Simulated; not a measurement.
YbSi2Ni2: reading a single point

```
CELL_PARAMETERS angstrom
-0.01837 3.85464 0.00552
3.96474 -0.01837 0.03740
1.92757 1.91140 -4.81410
ATOMIC_POSITIONS crystal
Ni 0.76814 0.24452 0.46134
Ni 0.23071 0.74768 0.52161
Si 0.37519 0.37514 0.22011
Si 0.63273 0.65888 0.74281
Yb 0.04633 0.97313 0.97633
```

Method: PBE, collinear spin; PAW, plane waves to 420 eV, 5×5×4 (shifted by 0.5, 0.5, 0.5 steps) mesh, fermi-dirac occupations (width 0.1 eV), atoms fixed.

The state carries no moments; the state need not be the lowest.

Task: Is it stable against the elements?

Result: -0.61 eV an atom against the elements' usual phases (free molecules for gases, crystals otherwise, with no correction for O₂ or N₂), so it is bound against them; other compounds may still compete. Relaxing would lower it.

Task: Is there a gap?

Result: It is a metal, with about 4.1 states/eV a cell as the mean within 0.25 eV of the Fermi level, mostly Ni d (35 %), Yb f (26 %) and Si p (19 %).

Task: What does the stress say?

Result: The pressure is 4.8 GPa (compression positive), so with the atoms held at these fractions the cell would first expand; the forces are large, so a full relaxation may end otherwise. The principal stresses -0.2, 4.5, 9.9 GPa differ, so its shape would change too.

Task: Where is the largest force?

Result: The largest is on Ni2: 1.87 eV/Å, components (-0.54, 0.57, 1.70). It makes 137° with the line to a nearest neighbour, Si4 at 2.17 Å, pointing away from it.

Origin: a strained cell with displaced atoms, so it need not be a known compound. Caveats: the input typed no starting moments; the k mesh is coarse if the cell is a metal; atoms or cell far from equilibrium; f levels without a U or exact exchange are poorly placed.

Cost: the run behind this (5 atoms in its input) took 23 s of wall time on one thread (processor not recorded). The program was a development build.
